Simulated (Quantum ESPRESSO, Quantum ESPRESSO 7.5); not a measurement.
# Ga2Se2 on 1T-SnSe2, AA stacking: a series in the field along the normal

Wanted: a table for Ga2Se2 on 1T-SnSe2, AA stacking against the field along the normal, and what can be fitted to it.

Main program and level: Quantum ESPRESSO 7.5; plane-wave DFT, PBE, GBRV ultrasoft pseudopotentials (geometry by pw.x at PBE-D3(BJ), GBRV ultrasoft).

**1. The starting structure**

The cell holds 7 atoms: 4 Se, 1 Sn and 2 Ga. Cell: a = 3.846 Å, b = 3.846 Å, c = 26.880 Å, α = 90.0°, β = 90.0°, γ = 120.0°. Vacuum lies along c.

Set-up: Cell and atoms are relaxed without a field with a D3(BJ) correction and then held. Sawtooth field with dipole correction, 17 Å of vacuum in the starting cell, Fermi-Dirac smearing of 0.002 Ry; bands along a path at each field.

Members -0.05, 0.1, -0.1, 0.2, -0.2, 0.3 and -0.3 took the same steps and show in the table alone.

**2. Relaxing cell and ions of the reference**

What the set-up leaves free in this member is relaxed.

Contents of ref.relax.in:

```
&control
  prefix = 'ref.relax'
  outdir = './out'
  pseudo_dir = './pseudo'
  nstep = 80
  forc_conv_thr = 0.0004
  calculation = 'vc-relax'
  etot_conv_thr = 1e-06
/
&system
  ibrav = 0
  nat = 7
  ntyp = 3
  ecutwfc = 50
  ecutrho = 250
  vdw_corr = 'grimme-d3'
  dftd3_version = 4
  occupations = 'smearing'
  smearing = 'fd'
  degauss = 0.004
/
&electrons
  conv_thr = 1e-09
  mixing_beta = 0.4
  electron_maxstep = 120
  mixing_mode = 'plain'
/
&ions
/
&cell
  cell_dofree = '2Dxy'
  press_conv_thr = 0.3
/
ATOMIC_SPECIES
  Se  78.9710  se_pbe_v1.uspp.F.UPF
  Sn  118.7100  sn_pbe_v1.4.uspp.F.UPF
  Ga  69.7230  ga_pbe_v1.4.uspp.F.UPF
CELL_PARAMETERS angstrom
  3.84600000000000 0.00000000000000 0.00000000000000
  -1.92300000000000 3.33073370295495 0.00000000000000
  0.00000000000000 0.00000000000000 26.87959401912763
ATOMIC_POSITIONS crystal
  Se  0.666666666700 0.333333333300 0.316225014186
  Sn  0.000000000000 0.000000000000 0.355483215804
  Se  0.333333333300 0.666666666700 0.394741417423
  Se  0.333333333300 0.666666666700 0.513790834528
  Ga  0.000000000000 0.000000000000 0.553395319900
  Ga  0.000000000000 0.000000000000 0.644170500442
  Se  0.333333333300 0.666666666700 0.683774985814
K_POINTS automatic
  12 12 1 0 0 0
```

On the command line:

```console
$ OMP_NUM_THREADS=1 mpirun -n 4 pw.x -nk 4 -in ref.relax.in > ref.relax.out
```

The program printed:

```text
Program PWSCF v.7.5 starts
[citation notice left out]

     Parallel version (MPI & OpenMP), running on       4 processor cores
     Number of MPI processes:                 4
     Threads/MPI process:                     1

     MPI processes distributed on     1 nodes
[...]
Current dimensions of program PWSCF are:
     Max number of different atomic species (ntypx) = 10
     Max number of k-points (npk) =  40000
     Max angular momentum in pseudopotentials (lmaxx) =  4
     Message from routine setup:
     using ibrav=0 with symmetry is DISCOURAGED, use correct ibrav instead

     K-points division:     npool     =       4
     Subspace diagonalization in iterative solution of the eigenvalue problem:
     a serial algorithm will be used

     G-vector sticks info
     --------------------
     sticks:   dense  smooth     PW     G-vecs:    dense   smooth      PW
     Sum         913     733    211               155247   111121   17529

     Using Slab Decomposition

     bravais-lattice index     =            0
     lattice parameter (alat)  =       7.2679  a.u.
     unit-cell volume          =    2323.6381 (a.u.)^3
     number of atoms/cell      =            7
     number of atomic types    =            3
     number of electrons       =        76.00
     number of Kohn-Sham states=           46
     kinetic-energy cutoff     =      50.0000  Ry
     charge density cutoff     =     250.0000  Ry
     scf convergence threshold =      1.0E-09
     mixing beta               =       0.4000
     number of iterations used =            8  plain     mixing
     energy convergence thresh.=      1.0E-06
     force convergence thresh. =      4.0E-04
     press convergence thresh. =      3.0E-01
     Exchange-correlation=  SLA  PW   PBX  PBC
                           (   1   4   3   4   0   0   0)
     nstep                     =           80

     celldm(1)=   7.267887  celldm(2)=   0.000000  celldm(3)=   0.000000
     celldm(4)=   0.000000  celldm(5)=   0.000000  celldm(6)=   0.000000

     crystal axes: (cart. coord. in units of alat)
               a(1) = (   1.000000   0.000000   0.000000 )
               a(2) = (  -0.500000   0.866025   0.000000 )
               a(3) = (   0.000000   0.000000   6.988974 )

     reciprocal axes: (cart. coord. in units 2 pi/alat)
               b(1) = (  1.000000  0.577350 -0.000000 )
               b(2) = (  0.000000  1.154701  0.000000 )
               b(3) = (  0.000000 -0.000000  0.143083 )

     PseudoPot. # 1 for Se read from file:
     ./pseudo/se_pbe_v1.uspp.F.UPF
     Pseudo is Ultrasoft + core correction, Zval =  6.0
     Generated by new atomic code, or converted to UPF format
     Using radial grid of  877 points,  6 beta functions with:
                l(1) =   0
                l(2) =   0
                l(3) =   1
                l(4) =   1
                l(5) =   2
                l(6) =   2
     Q(r) pseudized with  8 coefficients,  rinner =    1.300   1.300   1.300
                                                       1.300   1.300

     PseudoPot. # 2 for Sn read from file:
     ./pseudo/sn_pbe_v1.4.uspp.F.UPF
     Pseudo is Ultrasoft + core correction, Zval = 14.0
     Generated by new atomic code, or converted to UPF format
     Using radial grid of  891 points,  6 beta functions with:
                l(1) =   0
                l(2) =   0
                l(3) =   1
                l(4) =   1
                l(5) =   2
                l(6) =   2
     Q(r) pseudized with  8 coefficients,  rinner =    1.350   1.350   1.350
                                                       1.350   1.350

     PseudoPot. # 3 for Ga read from file:
     ./pseudo/ga_pbe_v1.4.uspp.F.UPF
     Pseudo is Ultrasoft + core correction, Zval = 19.0
     Generated by new atomic code, or converted to UPF format
     Using radial grid of  871 points,  6 beta functions with:
                l(1) =   0
                l(2) =   0
                l(3) =   1
                l(4) =   1
                l(5) =   2
                l(6) =   2
     Q(r) pseudized with  8 coefficients,  rinner =    1.250   1.250   1.250
                                                       1.250   1.250

     atomic species   valence    mass     pseudopotential
     Se                6.00    78.97100     Se( 1.00)
     Sn               14.00   118.71000     Sn( 1.00)
     Ga               19.00    69.72300     Ga( 1.00)

      6 Sym. Ops. (no inversion) found

   Cartesian axes

     site n.     atom                  positions (alat units)
         1        Se     tau(   1) = (   0.5000000   0.2886751   2.2100884  )
         2        Sn     tau(   2) = (   0.0000000   0.0000000   2.4844630  )
         3        Se     tau(   3) = (  -0.0000000   0.5773503   2.7588375  )
         4        Se     tau(   4) = (  -0.0000000   0.5773503   3.5908708  )
         5        Ga     tau(   5) = (   0.0000000   0.0000000   3.8676655  )
         6        Ga     tau(   6) = (   0.0000000   0.0000000   4.5020909  )
         7        Se     tau(   7) = (  -0.0000000   0.5773503   4.7788856  )

     --------------------------------------------
     DFT-D3 Dispersion Correction (3-body terms):
     --------------------------------------------
       Reference C6 values for interpolation:

         atom   Coordination number   C6
         Ga         0.000           967.50
         Ga         0.960           843.30
         Ga         1.931           515.75
         Ga         2.923           344.63
         Se         0.000           427.35
         Se         0.990           427.57
         Se         1.981           421.05
         Sn         0.000          1255.14
         Sn         0.951          1084.09
         Sn         1.950          1010.83
         Sn         2.926           818.29
         Sn         3.912           672.20

       Values used:

         atom   Coordination number  R0_AB[au]  C6      C8
         Se         4.143            3.332    421.05  29958.36
         Sn         6.706            3.957    672.20  84369.06
         Se         4.366            3.332    421.05  29958.36
         Se         3.305            3.332    421.05  29958.36
         Ga         4.109            3.740    344.63  38742.77
         Ga         4.098            3.740    344.63  38742.77
         Se         3.072            3.332    421.05  29958.36

         Molecular C6 ( Ry / a.u.^6 ) =     21043.28

     number of k points=    19  Fermi-Dirac smearing, width (Ry)=  0.0040
                       cart. coord. in units 2pi/alat
        k(    1) = (   0.0000000   0.0000000   0.0000000), wk =   0.0138889
[...]
the Fermi energy is     0.9122 ev

!    total energy              =   -1164.62151089 Ry
     estimated scf accuracy    <          2.3E-10 Ry
     smearing contrib. (-TS)   =      -0.00038022 Ry
     internal energy E=F+TS    =   -1164.62113068 Ry

     The total energy is F=E-TS. E is the sum of the following terms:
     one-electron contribution =   -5058.33113284 Ry
     hartree contribution      =    2542.69731866 Ry
     xc contribution           =    -259.14483803 Ry
     ewald contribution        =    1610.29271161 Ry
     DFT-D3 Dispersion         =      -0.13519007 Ry

     convergence has been achieved in  11 iterations

     negative rho (up, down):  3.270E-04 0.000E+00

     Forces acting on atoms (cartesian axes, Ry/au):

     atom    1 type  1   force =    -0.00000000    0.00000000   -0.09904677
     atom    2 type  2   force =     0.00000000    0.00000000   -0.01383913
     atom    3 type  1   force =     0.00000000   -0.00000000    0.06963267
     atom    4 type  1   force =     0.00000000    0.00000000    0.02624773
     atom    5 type  3   force =    -0.00000000    0.00000000    0.00353304
     atom    6 type  3   force =     0.00000000    0.00000000    0.00996003
     atom    7 type  1   force =    -0.00000000    0.00000000    0.00351244

     Total force =     0.125154     Total SCF correction =     0.000068

     Computing stress (Cartesian axis) and pressure

     negative rho (up, down):  3.270E-04 0.000E+00
          total   stress  (Ry/bohr**3)                   (kbar)     P=       22.17
   0.00005666  -0.00000000   0.00000000            8.34       -0.00        0.00
   0.00000000   0.00005666   0.00000000            0.00        8.34        0.00
   0.00000000   0.00000000   0.00033878            0.00        0.00       49.84

     Energy error            =      5.4E-02 Ry
     Gradient error          =      9.9E-02 Ry/Bohr
     Cell gradient error     =      8.3E+00 kbar

     number of scf cycles    =   3
     number of bfgs steps    =   2

     enthalpy           old  =   -1164.5675771333 Ry
     enthalpy           new  =   -1164.6215108940 Ry

     CASE: enthalpy          _new < enthalpy          _old

     new trust radius        =       0.3450358898 bohr
     new conv_thr            =       0.0000000010 Ry

     new unit-cell volume =   2464.55158 a.u.^3 (   365.20886 Ang^3 )
     density =      2.61006 g/cm^3

CELL_PARAMETERS (angstrom)
   3.960900992   0.000000000   0.000000000
  -1.980450496   3.430240881   0.000000000
   0.000000000   0.000000000  26.879594019

ATOMIC_POSITIONS (crystal)
Se               0.6666666667        0.3333333333        0.3007870502
Sn              -0.0000000000       -0.0000000000        0.3543701595
Se               0.3333333333        0.6666666667        0.4074223688
Se               0.3333333333        0.6666666667        0.5154397445
Ga               0.0000000000        0.0000000000        0.5544662847
Ga               0.0000000000        0.0000000000        0.6441843890
Se               0.3333333333        0.6666666667        0.6849112914

[...]
NEW-OLD atomic charge density approx. for the potential
     New effective cutoffs (rho, wfc):  249.61   49.97

     negative rho (up, down):  5.210E-04 0.000E+00

     total cpu time spent up to now is      362.1 secs

     per-process dynamical memory:   194.3 Mb

[...]
!    total energy              =   -1164.65711573 Ry
[...]
Total force =     0.057239     Total SCF correction =     0.000131
[...]
number of bfgs steps    =   3
[...]
new trust radius        =       0.1603213851 bohr
[...]
!    total energy              =   -1164.66416579 Ry
[...]
Total force =     0.044275     Total SCF correction =     0.000063
[...]
number of bfgs steps    =   4
[...]
new trust radius        =       0.1582566715 bohr
[...]
!    total energy              =   -1164.71661809 Ry
[...]
Total force =     0.008173     Total SCF correction =     0.000029
[...]
number of bfgs steps    =  20
[...]
new trust radius        =       0.0517677096 bohr
[...]
Self-consistent Calculation

     iteration #  1     ecut=    50.00 Ry     beta= 0.40
     Davidson diagonalization with overlap
     ethr =  1.00E-06,  avg # of iterations = 13.4

     negative rho (up, down):  2.340E-04 0.000E+00

     total cpu time spent up to now is     2457.5 secs

     total energy              =   -1164.70682587 Ry
     estimated scf accuracy    <       0.01949013 Ry

[...]
iteration # 11     ecut=    50.00 Ry     beta= 0.40
[...]
negative rho (up, down):  2.396E-04 0.000E+00

[...]
End of self-consistent calculation

          k = 0.0000 0.0000 0.0000 ( 13897 PWs)   bands (ev):

   -93.2501 -93.2501 -93.2179 -93.2179 -93.2102 -93.1739 -20.7258 -20.7258
   -20.6820 -20.6715 -20.6715 -13.8138 -13.6834 -13.6834 -13.6259 -13.6259
   -13.6004 -13.6004 -13.4679 -13.4676 -13.4676 -13.1605 -12.7603 -12.5321
   -11.8375  -5.5801  -5.2972  -2.8587  -0.8912  -0.0761  -0.0761   0.0654
     0.0654   0.0906   0.0906   0.4570   0.4633   0.4633   2.1417   2.6365
     3.4563   3.7263   5.1891   5.1891   5.2604   5.2604

          k = 0.0000 0.0978 0.0000 ( 13851 PWs)   bands (ev):

   -93.2501 -93.2501 -93.2179 -93.2179 -93.2101 -93.1738 -20.7282 -20.7226
   -20.6798 -20.6738 -20.6715 -13.8139 -13.7026 -13.6828 -13.6364 -13.6238
   -13.6130 -13.5977 -13.4900 -13.4680 -13.4359 -13.0915 -12.6805 -12.4602
   -11.7871  -5.5468  -5.2994  -2.8679  -0.9149  -0.6252  -0.5535  -0.4350
    -0.2002  -0.1499  -0.0262   0.0684   0.5193   0.5511   2.5548   3.0589
     3.8921   4.1764   4.9244   5.0556   5.3475   5.3943

          k = 0.0000 0.1957 0.0000 ( 13834 PWs)   bands (ev):

   -93.2502 -93.2501 -93.2179 -93.2179 -93.2101 -93.1738 -20.7360 -20.7143
   -20.6804 -20.6732 -20.6713 -13.8167 -13.7422 -13.6816 -13.6779 -13.6222
   -13.6178 -13.5902 -13.5008 -13.4692 -13.4072 -12.8898 -12.4625 -12.2602
   -11.6470  -5.4849  -5.3353  -3.0131  -1.7491  -1.5799  -1.3030  -0.8414
    -0.5986  -0.5632  -0.4742  -0.2853   0.5013   0.5530   2.8092   3.5708
     3.8531   4.4728   5.2200   5.5425   5.6483   5.7336

          k = 0.0000 0.2935 0.0000 ( 13848 PWs)   bands (ev):

   -93.2502 -93.2502 -93.2180 -93.2179 -93.2101 -93.1738 -20.7480 -20.7051
   -20.6875 -20.6694 -20.6645 -13.8321 -13.7706 -13.7246 -13.6810 -13.6280
   -13.6086 -13.5797 -13.5071 -13.4709 -13.3853 -12.5727 -12.1502 -11.9703
   -11.4526  -5.5853  -5.4279  -3.5815  -2.7133  -2.3979  -1.6817  -1.4294
    -1.0374  -0.8150  -0.5944  -0.5034   0.3912   0.3921   2.3553   3.3032
     3.5578   4.6596   5.5934   5.7890   5.8426   6.0496

          k = 0.0000 0.3913 0.0000 ( 13894 PWs)   bands (ev):

   -93.2502 -93.2502 -93.2180 -93.2179 -93.2101 -93.1738 -20.7612 -20.6990
   -20.6940 -20.6645 -20.6555 -13.8588 -13.7782 -13.7614 -13.6811 -13.6330
   -13.5987 -13.5690 -13.5115 -13.4726 -13.3695 -12.1795 -11.8026 -11.6488
   -11.2679  -5.9710  -5.6591  -4.3630  -3.4243  -2.7459  -1.9538  -1.4558
    -1.3961  -1.1111  -0.8666  -0.4138   0.0266   0.2613   1.7696   2.9899
     3.2149   4.6920   5.3260   5.4316   5.8847   5.9002

          k = 0.0000 0.4891 0.0000 ( 13886 PWs)   bands (ev):

   -93.2503 -93.2502 -93.2180 -93.2179 -93.2101 -93.1738 -20.7712 -20.6982
   -20.6966 -20.6585 -20.6488 -13.8796 -13.7856 -13.7774 -13.6817 -13.6367
   -13.5909 -13.5611 -13.5143 -13.4739 -13.3598 -11.7917 -11.5109 -11.3825
   -11.1762  -6.3938  -6.0035  -4.9685  -3.8829  -2.6585  -2.0271  -1.6269
    -1.3071  -1.2819  -1.0483  -0.5811  -0.2632   0.1632   1.3621   2.8799
     2.9009   4.6160   5.0246   5.0740   5.7593   5.8554

[...]
-20.6924 -20.6627 -20.6474 -13.8858 -13.7950 -13.7777 -13
[key lines of the parts left out:]
total energy              =   -1164.71672498 Ry
the Fermi energy is     0.9582 ev
```

The job ended after 50 min (4 MPI ranks of Arm Neoverse V1, shared host; peak memory 1.3 GiB; 3.3 h of CPU time).

Relaxation path (22 of 26):

| step | energy less that of the first step (eV) | largest force (eV/Å) | volume (Å³) |
| --- | --- | --- | --- |
| 1 | 0.0000 | 5.3765 | 344.33 |
| 2 | -1.1901 | 3.8273 | 352.64 |
| 3 | -1.9239 | 2.5466 | 359.10 |
| 5 | -2.5042 | 0.7153 | 365.36 |
| 6 | -2.5914 | 0.7042 | 362.68 |
| 7 | -2.6976 | 0.8776 | 356.23 |
| 8 | -2.8040 | 0.7824 | 346.70 |
| 9 | -2.8787 | 0.7353 | 339.14 |
| 11 | -2.9802 | 0.6077 | 332.40 |
| 12 | -3.0332 | 0.6371 | 330.67 |
| 13 | -3.0991 | 0.6898 | 329.07 |
| 14 | -3.1465 | 0.5360 | 328.28 |
| 15 | -3.1623 | 0.4375 | 328.66 |
| 16 | -3.1746 | 0.2372 | 329.35 |
| 18 | -3.1897 | 0.4123 | 330.20 |
| 19 | -3.2002 | 0.4038 | 330.89 |
| 20 | -3.2120 | 0.2732 | 331.97 |
| 21 | -3.2179 | 0.1170 | 332.83 |
| 22 | -3.2193 | 0.0952 | 333.13 |
| 24 | -3.2198 | 0.0106 | 333.28 |
| 25 | -3.2198 | 0.0014 | 333.28 |
| 26 | -3.2050 | 0.0013 | 333.28 |

| cell as run | before | after | change |
| --- | --- | --- | --- |
| a (Å) | 3.846 | 3.784 | -1.6 % |
| b (Å) | 3.846 | 3.784 | -1.6 % |

The atoms that moved most (Å, along periodic axes as changes of fractional coordinates times the final cell, across vacuum about the mean position):

| atom | dx | dy | dz | length |
| --- | --- | --- | --- | --- |
| Se1 | 0.000 | 0.000 | -1.270 | 1.270 |
| Sn2 | 0.000 | 0.000 | -0.711 | 0.711 |
| Se7 | 0.000 | 0.000 | 0.649 | 0.649 |
| Ga6 | 0.000 | 0.000 | 0.536 | 0.536 |
| Ga5 | 0.000 | 0.000 | 0.529 | 0.529 |
| Se4 | 0.000 | 0.000 | 0.417 | 0.417 |
| Se3 | 0.000 | 0.000 | -0.150 | 0.150 |

 The last row is no step: it is a fresh SCF in the final cell with a new plane-wave basis, +15 meV from the row before, a sign that the cell is biased by the basis (Pulay stress).

Numbers from this step:

- free energy: -15846.7640 eV
- energy at zero smearing: -15846.7639 eV
- Fermi energy: 0.9543 eV

(Continued in part 2 of 4.)

[Logs are printed without paths, hosts, clocks, repeated set-up lines and the standing remarks that a program may print on its own settings, such as how far it seeks lower states.]

[Hosts, paths, dates, database ids (printed as entryN), source tags and the programs' standing remarks are cut or masked in the printed files.]

[Maps of the electrostatic potential energy from the unnamed code leave out the sawtooth potential of an applied field or a dipole correction, so their vacuum need not be flat; planar profiles and work functions include it.]
